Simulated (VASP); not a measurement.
# GaN in VASP: further runs

One slab, GaN, is run at these levels: r2SCAN; tasks: single point.

All numbers are computed with VASP 6.6.1; they aren't measurements. Logs are shortened: lines on timing, memory, paths and dates and some standing lists are left out, and cuts for length are marked.

### 1 The slab as given

The cell holds a slab with vacuum, 2 atoms: a = 3.311 Å, b = 3.311 Å, c = 28.000 Å, α = 90.00°, β = 90.00°, γ = 120.00°.

The cell was built by a generator and needn't be a form met in nature.

### 2 Single point, r2SCAN

Input file POSCAR:

```
GaN
1.0
    3.3110000000      0.0000000000      0.0000000000
   -1.6555000000      2.8674101119      0.0000000000
    0.0000000000      0.0000000000     28.0000000000
Ga N
1 1
Direct
    0.3333333333      0.6666666667      0.5000000000
    0.6666666667      0.3333333333      0.5000000000
```

Input file INCAR.step1:

```
PREC = Accurate
ENCUT = 520
ISMEAR = 0
SIGMA = 0.02
LREAL = F
LASPH = T
NELM = 100
LDIPOL = T
IDIPOL = 3
DIPOL = 0.5 0.5 0.500
NBANDS = 16
GGA = PE
ALGO = Normal
EDIFF = 1E-4
LWAVE = T
LCHARG = F
```

Input file INCAR.step2:

```
PREC = Accurate
ENCUT = 520
EDIFF = 1E-7
ISMEAR = 0
SIGMA = 0.02
LREAL = F
LASPH = T
NELM = 100
ALGO = Normal
ISIF = 2
LWAVE = F
LCHARG = T
LDIPOL = T
IDIPOL = 3
DIPOL = 0.5 0.5 0.500
METAGGA = R2SCAN
LMIXTAU = T
LELF = T
LVHAR = T
LVACPOTAV = T
NBANDS = 16
ISTART = 1
```

Input file KPOINTS:

```
regular mesh
0
Gamma
  9 9 1
```

Potentials or basis: VASP PAW PBE potentials, release 64 (Ga_d, N).

Run with:

```sh
> cat potpaw_PBE.64/Ga_d/POTCAR potpaw_PBE.64/N/POTCAR > POTCAR
> cp INCAR.step1 INCAR
> mpirun -np 1 vasp_std > vasp.out
> cp INCAR.step2 INCAR
> mpirun -np 1 vasp_std > vasp.out
```

OUTCAR:

```text
PREC = Accurate
   ENCUT = 520
   EDIFF = 1E-7
   ISMEAR = 0
   LREAL = F
   LASPH = T
   NELM = 100
   ISIF = 2
   METAGGA = R2SCAN
   ISTART = 1

 ion  position               nearest neighbor table
   1  0.333  0.667  0.500-   2 1.91   2 1.91   2 1.91
   2  0.667  0.333  0.500-   1 1.91   1 1.91   1 1.91

  LATTYP: Found a hexagonal cell.
 ALAT       =     3.3110000000
 C/A-ratio  =     8.4566596195

  Lattice vectors:

 A1 = (   3.3110000000,   0.0000000000,   0.0000000000)
 A2 = (  -1.6555000000,   2.8674101119,   0.0000000000)
 A3 = (   0.0000000000,   0.0000000000,  28.0000000000)

Analysis of symmetry for initial positions (statically):
=====================================================================
 Subroutine PRICEL returns:
 Original cell was already a primitive cell.

 Routine SETGRP: Setting up the symmetry group for a
 hexagonal supercell.

 Subroutine GETGRP returns: Found 12 space group operations
 (whereof 12 operations were pure point group operations)
 out of a pool of 24 trial point group operations.

The static configuration has the point symmetry D_3h.

Analysis of symmetry for dynamics (positions and initial velocities):
=====================================================================
 Subroutine PRICEL returns:
 Original cell was already a primitive cell.

 Routine SETGRP: Setting up the symmetry group for a
 hexagonal supercell.

 Subroutine GETGRP returns: Found 12 space group operations
 (whereof 12 operations were pure point group operations)
 out of a pool of 24 trial point group operations.

The dynamic configuration has the point symmetry D_3h.

 Subroutine INISYM returns: Found 12 space group operations
 (whereof 12 operations are pure point group operations),
 and found     1 'primitive' translations

----------------------------------------------------------------------------------------

                                     Primitive cell

  volume of cell :     265.8319

  direct lattice vectors                    reciprocal lattice vectors
     3.311000000  0.000000000  0.000000000     0.302023558  0.174373382  0.000000000
    -1.655500000  2.867410112  0.000000000     0.000000000  0.348746765  0.000000000
     0.000000000  0.000000000 28.000000000     0.000000000  0.000000000  0.035714286

  length of vectors
     3.311000000  3.311000000 28.000000000     0.348746765  0.348746765  0.035714286

  position of ions in fractional coordinates (direct lattice)
     0.333333333  0.666666667  0.500000000
     0.666666667  0.333333333  0.500000000

  ion indices of the primitive-cell ions
   primitive index   ion index
                 1           1
                 2           2

----------------------------------------------------------------------------------------

 KPOINTS: regular mesh

Automatic generation of k-mesh.
 Grid dimensions read from file:
 generate k-points for:    9    9    1

 Generating k-lattice:

  Cartesian coordinates                     Fractional coordinates (reciprocal lattice)
     0.033558173  0.019374820  0.000000000     0.111111111  0.000000000  0.000000000
     0.000000000  0.038749641  0.000000000     0.000000000  0.111111111  0.000000000
     0.000000000  0.000000000  0.035714286     0.000000000  0.000000000  1.000000000

  Length of vectors
     0.038749641  0.038749641  0.035714286

  Shift w.r.t. Gamma in fractional coordinates (k-lattice)
     0.000000000  0.000000000  0.000000000

 Subroutine IBZKPT returns following result:
 ===========================================

 Found     12 irreducible k-points:

 Following reciprocal coordinates:
            Coordinates               Weight
  0.000000  0.000000  0.000000      1.000000
  0.111111  0.000000  0.000000      6.000000
  0.222222 -0.000000  0.000000      6.000000
  0.333333 -0.000000  0.000000      6.000000
  0.444444 -0.000000  0.000000      6.000000
  0.111111  0.111111  0.000000      6.000000
  0.222222  0.111111  0.000000     12.000000
  0.333333  0.111111  0.000000     12.000000
  0.444444  0.111111  0.000000      6.000000
  0.222222  0.222222  0.000000      6.000000
  0.333333  0.222222  0.000000     12.000000
  0.333333  0.333333  0.000000      2.000000
   k-points           NKPTS =     12   k-points in BZ     NKDIM =     12   number of bands    NBANDS=     16
   number of dos      NEDOS =    301   number of ions     NIONS =      2
   total plane-waves  NPLWV = 164640
   dimension x,y,z NGX =    28 NGY =   28 NGZ =  210
   dimension x,y,z NGXF=    56 NGYF=   56 NGZF=  420
   ions per type =               1   1
   NGX,Y,Z   is equivalent  to a cutoff of  14.06, 14.06, 12.47 a.u.
   NGXF,Y,Z  is equivalent  to a cutoff of  28.12, 28.12, 24.94 a.u.
 SYSTEM =  unknown system
   PREC   = accura    normal or accurate (medium, high low for compatibility)
   ISTART =      1    job   : 0-new  1-cont  2-samecut
   ICHARG =      0    charge: 1-file 2-atom 10-const
   ISPIN  =      1    spin polarized calculation?
   LNONCOLLINEAR =      F non collinear calculations
   LSORBIT =      F    spin-orbit coupling
   LASPH  =      T    aspherical Exc in radial PAW
   ENCUT  =  520.0 eV  38.22 Ry    6.18 a.u.   6.16  6.16 52.06*2*pi/ulx,y,z
   NELM   =    100;   NELMIN=  2; NELMDL=  0     # of ELM steps
   EDIFF  = 0.1E-06   stopping-criterion for ELM
   LREAL  =      F    real-space projection
   EDIFFG = 0.1E-05   stopping-criterion for IOM
   NSW    =      0    number of steps for IOM
   IBRION =     -1    ionic relax: 0-MD 1-quasi-New 2-CG
   NFREE  =      0    steps in history (QN), initial steepest desc. (CG)
   ISIF   =      2    stress and relaxation
   ISYM   =      2    0-nonsym 1-usesym 2-fastsym
   POTIM  = 0.5000    time-step for ionic-motion
   TEBEG  =    0.0;   TEEND  =   0.0 temperature during run
   PSTRESS=    0.0 pullay stress
   NELECT =      18.0000    total number of electrons
   NUPDOWN=      -1.0000    fix difference up-down
   EMIN   =  10.00;   EMAX   =-10.00  energy-range for DOS
   EFERMI =   0.00;   METHOD = LEGACY
   ISMEAR =     0;   SIGMA  =   0.02  broadening in eV -4-tet -1-fermi 0-gaus
   EFERMI_NEDOS =   21; number of points for ismear=-14 and -15
   IALGO  =     38    algorithm
   IMIX   =      4    mixing-type and parameters
     AMIX     =   0.40;   BMIX     =  1.00
     AMIX_MAG =   1.60;   BMIX_MAG =  1.00
  volume/ion in A,a.u.               =     132.92       896.96
  Fermi-wavevector in a.u.,A,eV,Ry     =   0.667262  1.260943  6.057846  0.445239
  Thomas-Fermi vector in A             =   1.741816
   LORBIT       =      0    0 simple, 1 ext, 2 COOP (PROOUT), +10 PAW based schemes
   METAGGA = R2SCAN    functional components
   LHFCALC =     F    Hartree Fock is set to
   AEXX    =    0.0000 exact exchange contribution
   IVDW    =     0    specifies the selected vdW correction
   LEPSILON=     F    determine dielectric tensor
   LRPA    =     F    only Hartree local field effects (RPA)
 non-spin polarized calculation
 Gauss-broadening in eV      SIGMA  =   0.02
  energy-cutoff  :      520.00
  volume of cell :      265.83
 maximum number of plane-waves:      7185
 NGX is ok and might be reduce to    28
   NGX = 13   NGY = 13   NGZ =105

 number of electron      17.9999998 magnetization

 dipolmoment           0.000000      0.000000     -0.000000 electrons x Angstroem

 Free energy of the ion-electron system (eV)
  ---------------------------------------------------
  ext. energy  EPLUGINS =         0.00000000
  ---------------------------------------------------
  free energy    TOTEN  =       -20.82590261 eV

  energy without entropy =      -20.82590261  energy(sigma->0) =      -20.82590261

 E-fermi :  -4.5517     XC(G=0):  -1.5367

 val. band max:       -4.6785603046   @ k =   0.3333   0.3333   0.0000
 cond. band min:      -2.6937974100   @ k =   0.0000   0.0000   0.0000
 fundamental gap:      1.9847628946
 Fermi energy:        -4.5517335282

 k-point     1 :       0.0000    0.0000    0.0000
  band No.  band energies     occupation
      1     -20.2767      2.00000
      2     -18.5202      2.00000
      3     -18.5201      2.00000
      4     -18.3657      2.00000
      5     -18.3657      2.00000
      6     -17.7140      2.00000
[... 8 lines left out ...]
     15       1.8732      0.00000
     16       2.1714      0.00000

 k-point     2 :       0.1111    0.0000    0.0000
  band No.  band energies     occupation
      1     -20.2006      2.00000
      2     -18.5298      2.00000
      3     -18.4931      2.00000
      4     -18.3768      2.00000
      5     -18.3674      2.00000
      6     -17.6426      2.00000
[... 8 lines left out ...]
     15       2.1189      0.00000
     16       2.3345      0.00000

 k-point     3 :       0.2222   -0.0000    0.0000
  band No.  band energies     occupation
      1     -20.0206      2.00000
      2     -18.5405      2.00000
      3     -18.4232      2.00000
      4     -18.4044      2.00000
      5     -18.3716      2.00000
      6     -17.4214      2.00000
[... 8 lines left out ...]
     15       2.7924      0.00000
     16       2.8087      0.00000

 k-point     4 :       0.3333   -0.0000    0.0000
  band No.  band energies     occupation
      1     -19.8483      2.00000
      2     -18.5303      2.00000
      3     -18.4350      2.00000
      4     -18.3764      2.00000
      5     -18.3411      2.00000
      6     -17.0572      2.00000
[... 8 lines left out ...]
     15       3.6907      0.00000
     16       3.6919      0.00000

 k-point     5 :       0.4444   -0.0000    0.0000
  band No.  band energies     occupation
      1     -19.7596      2.00000
      2     -18.5126      2.00000
      3     -18.4545      2.00000
      4     -18.3796      2.00000
      5     -18.2859      2.00000
      6     -16.7094      2.00000
[... 8 lines left out ...]
     15       4.9460      0.00000
     16       5.0003      0.00000

 k-point     6 :       0.1111    0.1111    0.0000
  band No.  band energies     occupation
      1     -20.0724      2.00000
      2     -18.5427      2.00000
      3     -18.4426      2.00000
      4     -18.3954      2.00000
      5     -18.3711      2.00000
      6     -17.4948      2.00000
[... 8 lines left out ...]
     15       2.5977      0.00000
     16       2.6509      0.00000

 k-point     7 :       0.2222    0.1111    0.0000
  band No.  band energies     occupation
      1     -19.8975      2.00000
      2     -18.5469      2.00000
      3     -18.4225      2.00000
      4     -18.3775      2.00000
      5     -18.3666      2.00000
      6     -17.1889      2.00000
[... 8 lines left out ...]
     15       3.3295      0.00000
     16       3.4144      0.00000

 k-point     8 :       0.3333    0.1111    0.0000
  band No.  band energies     occupation
      1     -19.7720      2.00000
      2     -18.5333      2.00000
      3     -18.4455      2.00000
      4     -18.3833      2.00000
      5     -18.3038      2.00000
      6     -16.7943      2.00000
[... 8 lines left out ...]
     15       4.4255      0.00000
     16       4.4613      0.00000

 k-point     9 :       0.4444    0.1111    0.0000
  band No.  band energies     occupation
      1     -19.7309      2.00000
      2     -18.5236      2.00000
      3     -18.4545      2.00000
      4     -18.3856      2.00000
      5     -18.2800      2.00000
      6     -16.5878      2.00000
[... 8 lines left out ...]
     15       5.6847      0.00000
     16       5.7701      0.00000

 k-point    10 :       0.2222    0.2222    0.0000
  band No.  band energies     occupation
      1     -19.7735      2.00000
      2     -18.5517      2.00000
      3     -18.4386      2.00000
      4     -18.3882      2.00000
      5     -18.3120      2.00000
      6     -16.8211      2.00000
[... 8 lines left out ...]
     15       4.2118      0.00000
     16       4.2860      0.00000

 k-point    11 :       0.3333    0.2222    0.0000
  band No.  band energies     occupation
      1     -19.7032      2.00000
      2     -18.5483      2.00000
      3     -18.4473      2.00000
      4     -18.3967      2.00000
      5     -18.2854      2.00000
      6     -16.4990      2.00000
[... 8 lines left out ...]
     15       5.4473      0.00000
     16       5.5511      0.00000

 k-point    12 :       0.3333    0.3333    0.0000
  band No.  band energies     occupation
      1     -19.6753      2.00000
      2     -18.5558      2.00000
      3     -18.4449      2.00000
      4     -18.4050      2.00000
      5     -18.2824      2.00000
      6     -16.3651      2.00000
[... 8 lines left out ...]
     15       6.7738      0.00000
     16       6.9330      0.00000

------------------------ aborting loop because EDIFF is reached ----------------------------------------

 vacuum level on the upper side and lower side of the slab       (xc-potential included)        -0.007        -0.007

  FORCE on cell =-STRESS in cart. coord.  units (eV):
  Direction    XX          YY          ZZ          XY          YZ          ZX
  --------------------------------------------------------------------------------------
  -------------------------------------------------------------------------------------
  Total       -3.9283690     -3.9283690     -0.0113928      0.0000000      0.0000000      0.0000000
  in kB      -23.6764089    -23.6764089     -0.0686650      0.0000000      0.0000000      0.0000000
  external PRESSURE =     -15.8071609 kB  Pullay stress =       0.0000000 kB

 VOLUME and BASIS-vectors are now :
 -----------------------------------------------------------------------------
  energy-cutoff  :      520.00
  volume of cell :      265.83
      direct lattice vectors                 reciprocal lattice vectors
     3.311000000  0.000000000  0.000000000     0.302023558  0.174373382  0.000000000
    -1.655500000  2.867410112  0.000000000     0.000000000  0.348746765  0.000000000
     0.000000000  0.000000000 28.000000000     0.000000000  0.000000000  0.035714286

 POSITION                                       TOTAL-FORCE (eV/Angst)
 -----------------------------------------------------------------------------------
     -0.00000      1.91161     14.00000        -0.000000      0.000000      0.000000
      1.65550      0.95580     14.00000         0.000000     -0.000000      0.000000
 -----------------------------------------------------------------------------------
    total drift:                                0.000021     -0.000012     -0.000000

  FREE ENERGIE OF THE ION-ELECTRON SYSTEM (eV)
  ---------------------------------------------------
  free  energy   TOTEN  =       -20.8259026088 eV

  energy  without entropy=      -20.8259026088  energy(sigma->0) =      -20.82590261

 vacuum level on the upper side and lower side of the slab         0.889         0.889
```

Wall time 9.2 min (1 thread of Intel Xeon Platinum 8259CL at 2.50GHz (Skylake/Cascade Lake), shared host); peak memory 0.45 GiB.

What came out:

* Free energy: -20.8259 eV
* Band gap on the k mesh: 1.98 eV, indirect (least direct gap 2.42 eV)
* Ionisation potential of the upper face: 5.57 eV

Levels at points of the mesh, in eV from the valence-band top:
```
           k point  band 7  band 8  band 9  band 10  band 11  band 12
(0.00, 0.00, 0.00)   -2.35   -0.44   -0.44     1.98     5.29     5.53
```

Caveat: the PAW data sets were made with another functional, which shifts forces and pressure a little. r2SCAN opens gaps a little over a GGA but as a rule still falls short of measured ones.

### 3 Single point, r2SCAN

This run uses another cell than the first one, of 118.55 Å³/atom, 0.892 times its volume.

Input file POSCAR:

```
GaN
1.0
    3.1270000000      0.0000000000      0.0000000000
   -1.5635000000      2.7080614376      0.0000000000
    0.0000000000      0.0000000000     28.0000000000
Ga N
1 1
Direct
    0.3333333333      0.6666666667      0.5127500000
    0.6666666667      0.3333333333      0.4872500000
```

Input file INCAR.step1:

```
SYSTEM = GaN
ALGO = Normal
DIPOL = 0.5 0.5 0.500
EDIFF = 1E-4
ENCUT = 520
GGA = PE
IDIPOL = 3
ISMEAR = 0
LASPH = .True.
LCHARG = .False.
LDIPOL = .True.
LREAL = .False.
LWAVE = .True.
NBANDS = 16
NELM = 100
PREC = Accurate
SIGMA = 0.02
```

Input file INCAR.step2:

```
SYSTEM = GaN
ALGO = Normal
DIPOL = 0.5 0.5 0.500
EDIFF = 1E-6
ENCUT = 520
IDIPOL = 3
ISIF = 2
ISMEAR = 0
ISTART = 1
LASPH = .True.
LCHARG = .False.
LDIPOL = .True.
LMIXTAU = .True.
LREAL = .False.
LWAVE = .False.
METAGGA = R2SCAN
NBANDS = 16
NELM = 100
PREC = Accurate
SIGMA = 0.02
```

Input file KPOINTS:

```
k-points
0
Gamma
  9 9 1
  0 0 0
```

Potentials or basis: VASP PAW PBE potentials, release 64 (Ga_d, N).

Run with:

```sh
> cat potpaw_PBE.64/Ga_d/POTCAR potpaw_PBE.64/N/POTCAR > POTCAR
> cp INCAR.step1 INCAR
> mpirun -np 1 vasp_std > vasp.out
> cp INCAR.step2 INCAR
> mpirun -np 1 vasp_std > vasp.out
```

Run time: 4 min. Hardware: 1 thread of Intel Xeon Platinum 8259CL at 2.50GHz (Skylake/Cascade Lake), shared host; peak memory 0.4 GiB.

It converged, with:

```yaml
Free_energy: -19.8199 eV
Largest_force: 3.637 eV/Å
Band_gap_on_the_k_mesh: 1.14 eV, direct
```

Forces in eV/Å, atoms in the order of the input:
```
Ga   0.000  0.000 -3.637
N    0.000  0.000  3.637
```

Levels at points of the mesh, in eV from the valence-band top:
```
           k point  band 7  band 8  band 9  band 10  band 11  band 12
(0.00, 0.00, 0.00)   -4.37    0.00    0.00     1.14     3.58     4.05
```

Caveat: the PAW data sets were made with another functional, which shifts forces and pressure a little. r2SCAN opens gaps a little over a GGA but as a rule still falls short of measured ones.
